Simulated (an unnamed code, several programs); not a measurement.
CsBr (NiAs type), relaxed with r2SCAN in the unnamed code (plane waves, PAW): the symmetry is P6_3/mmc (No. 194, hexagonal); a = 5.036 Å, c = 8.879 Å in the conventional setting, 48.75 Å³ an atom. Cs has 6 Br at 3.66 Å; Br has 6 Cs at 3.66 Å. The cell was then scaled with its shape and fractional coordinates held, which makes it stiffer than a relaxed compression. No spin polarisation and no zero-point or thermal motion; the cell was built from a prototype and may be hypothetical.

```
V (Å³/atom)  E (meV/atom)
     45.822          7.79
     48.746          0.00
     50.209          1.41
     51.671          5.58
```

(1) Pass a cubic E = c₀ + c₁u + c₂u² + c₃u³, with u = V − 49.112 Å³, through these points.

(2) Where is the minimum, and what bulk modulus follows?

(3) Predict the energy and the pressure at the withheld volume, 47.284 Å³.

Results:

(1) c₀ = 0.06, c₁ = +0.446, c₂ = 0.748, c₃ = -0.0310 (meV and Å³).

(2) dE/du = 0 at u = -0.293, so V₀ = 48.82 Å³. B = V₀ d²E/dV² = 48.82 × (2c₂ + 6c₃u) = 48.82 × 1.550 = 76 meV/Å³, and 1 meV/Å³ is 0.16022 GPa: 12 GPa. A third-order Birch-Murnaghan fit to all five points gives 48.81 Å³ and 12 GPa.

(3) With u = -1.828: E ≈ 1.93 meV and P = −dE/dV ≈ +0.42 GPa. The run gives 1.90 meV and, from its stress, +0.41 GPa.

Run times: 5 of the runs behind this (r2SCAN single point; inputs of 4 atoms) took 13 to 17 s of wall time each (median 15 s), on 2 threads of AMD EPYC 7571. Launch command: `dft run input.yaml --threads 2 --pin off --max-ram 2764MiB --backend cpu --events-out ev --progress --plain --runs-dir out`. The hosts were shared, so the times are rough. The unnamed code was a development build.
